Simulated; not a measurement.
An input:

```yaml
crystal:
  lattice:
    - [-3.3869692466, 3.3852829703, 1.3773420435]
    - [3.3852829703, -3.3869692466, 1.3773420435]
    - [1.7273994983, 1.7273994983, -1.3804304616]
  atoms:
    - { symbol: Pd, position: [0.9999725365, 2.74635e-05, 1.0] }
    - { symbol: Pd, position: [0.7500274635, 0.2499725365, 0.5] }
hamiltonian:
  xc: lda
  pseudopotentials:
    kind: paw
    paw:
      Pd: "pseudopotentials/Pd.paw"
basis:
  ecutwfc: 420
  fft_grid_basis: typed
kpoints:
  mp_grid: { grid: [23, 23, 22], shift: [0, 0, 0] }
magnetization:
  spin_polarized: false
scf:
  occupations: { method: fermi_dirac, width: 0.1 }
output:
  stress: true
  write_density: true
  write_potential: true
  elf: true
  volumetric_format: npy
```

Terminal output

```
Warning: the record states the generating functional pbe (its physics header spells it `PBE`), which answers neither for hamiltonian.xc's functional nor for the lda family's — results may be inconsistent (PPs are generated against a specific XC)
Engine: dft, aarch64-unknown-linux-gnu
Pseudopotentials: kind: paw
Pseudopotential: Pd, paw, valence charge 18, recommended cutoff 420 eV (normal) 
Functional definition: SPW92
  exchange = slater_x
  correlation = pw_c
Crystal: 2 atoms, lattice volume = 32.210 Å³
Basis set: ecut = 420 eV, 637 PW (Γ)
Bands: 22, of which v1, the nominal top of the filled ones, is band 18 counted from 1 (17 counted from 0)
Symmetry: 4 space group operations
Space group: C2/c (ITA 15), of the structure as read, at distance tolerance 3.2e-5 Å
k-points: 3048 of 11638
Non-local potential: Pd, projectors of the file, l = 0: 2, l = 1: 2, l = 2: 2, l = 3: 1
PAW form: soft (Blöchl's): semilocal exchange-correlation on the pseudo side does not see the compensation charge
PAW frozen core: Pd, regenerated for the run's functional, and the local potential with it (the file was generated under x = pbe(κ = 0.804, μ = 0.2195149727645171), c = pbe(β = 0.06672455060314922))
PAW one-centre angular grid: Pd, 590 points (default); XC on 64 Gauss nodes
Initial density: superposition of atomic densities (neutral atoms: chi_scale 0, normalization atom), corrected by the library's trained network
Initial wavefunctions: pseudopotential atomic-orbital guess
Functional: x = slater, c = lda
SCF iter   1: F=—  HF=-13688.857986 eV  |F-HF|=—  |Δ(HF+E_count)|=         —  Δρ=1.43e-2  dr2=5.32e-2  ethr=1.77e-3  ⟨swp⟩=5.0  Hψ=294883  notcnv=0
SCF iter   2: F=—  HF=-13688.846509 eV  |F-HF|=—  |Δ(HF+E_count)|=   1.15e-2  Δρ=5.77e-3  dr2=8.22e-3  ethr=1.48e-4  ⟨swp⟩=1.1  Hψ=94966  notcnv=0
SCF iter   3: F=—  HF=-13688.844172 eV  |F-HF|=—  |Δ(HF+E_count)|=   2.34e-3  Δρ=9.82e-4  dr2=1.84e-4  ethr=2.28e-5  ⟨swp⟩=2.2  Hψ=89808  notcnv=0
SCF iter   4: F=—  HF=-13688.844127 eV  |F-HF|=—  |Δ(HF+E_count)|=   4.45e-5  Δρ=1.54e-4  dr2=3.21e-6  ethr=5.12e-7  ⟨swp⟩=2.4  Hψ=94374  notcnv=0
SCF iter   5: F=—  HF=-13688.844128 eV  |F-HF|=—  |Δ(HF+E_count)|=   7.24e-7  Δρ=2.88e-5  dr2=2.20e-7  ethr=8.93e-9  ⟨swp⟩=2.4  Hψ=123162  notcnv=0
SCF iter   6: F=-13688.844128 eV  HF=-13688.844128 eV  |F-HF|=6.06e-9  |Δ(HF+E_count)|=   1.92e-8  Δρ=8.44e-6  dr2=1.78e-8  ethr=2.78e-10  ⟨swp⟩=7.2  Hψ=361533  notcnv=0
SCF 1 converged in 6 iterations: F = -13688.844128 eV  dr2 = 1.78e-8
SCF converged after 6 iterations
Free energy (F): -13688.844128 eV
Harris-Foulkes:  -13688.844128 eV  (|F-HF|=6.06e-9)
Internal energy: -13688.715382 eV  (E = F + TS)
E sigma→0 (E₀):  -13688.779755 eV
Entropy (-TS):   -0.128746 eV (-64.373 meV/atom)
Fermi energy:    17.248555 eV
--- Per-component energies (eV) ---
  E_band       = -354.509212
  E_kinetic    = 1023.181996
  E_local      = -3763.969633  (includes V_loc(G=0)·N_el)
  E_nonlocal   = 446.262336
  E_hartree    = 1511.738930
  E_xc         = -333.326869
  E_vxc        = -420.002649  (∫ρ·V_xc dr)
  E_paw        = -7245.415470  (= ΣΔE_a)
  E_vpaw       = -663.466370  (= ΣTr[D̂ρ^β])
  E_aug_tail   = 0.000394  (compensation charges beyond the density's cutoff)
  E_ewald      = -5328.548533
  E_core_change = 1.361468  (= ΣΔE_core)
  E_smearing   = -0.128746  (= −TS)
  E_closure    = 0.000000  (closes the sum)
  Σ components = -13688.844128   (vs F -13688.844128, Δ=0.00e0)
--- Stress (GPa, compression-positive) ---
      -18.251864      -0.385250       0.064677
       -0.385250     -18.251864       0.064677
        0.064677       0.064677     -17.800431
  P = ⅓ Tr σ = -18.1014 GPa (-181.014 kbar)
--- Band table (eV; the first three rows and the last of 3048) ---
  k-point 0: bands = ["-66.5110", "-66.4767", "-32.3820", "-32.1877", "-32.1382", "-32.1190", "-32.1167", "-32.0791", "10.6149", "12.5047", "14.1259", "14.6358", "15.0704", "15.0805", "15.1663", "15.5534", "16.4718", "16.5152", "17.2109", "17.9636", "23.1310", "34.1630"]
  k-point 1: bands = ["-66.5103", "-66.4763", "-32.3799", "-32.1928", "-32.1439", "-32.1209", "-32.1179", "-32.0793", "10.6790", "12.5563", "14.1295", "14.6007", "15.1070", "15.1188", "15.1598", "15.5195", "16.4689", "16.5155", "16.8099", "18.4276", "23.1322", "34.0561"]
  k-point 2: bands = ["-66.5081", "-66.4751", "-32.3737", "-32.2076", "-32.1604", "-32.1264", "-32.1212", "-32.0801", "10.8681", "12.7059", "14.1302", "14.5021", "15.1485", "15.2227", "15.2310", "15.4222", "16.2372", "16.4596", "16.5152", "19.1900", "23.1384", "33.6329"]
  k-point 3047: bands = ["-66.4653", "-66.4653", "-32.4536", "-32.4536", "-32.1793", "-32.1793", "-32.1677", "-32.1677", "12.5072", "12.5072", "13.3466", "13.3466", "16.0764", "16.0764", "17.3620", "17.3620", "17.3818", "17.3818", "19.1672", "19.1672", "25.0446", "25.0446"]
```

Cost: the run behind this (2 atoms in its input) took 70 s of wall time on 2 threads (processor not recorded). The program was a development build.
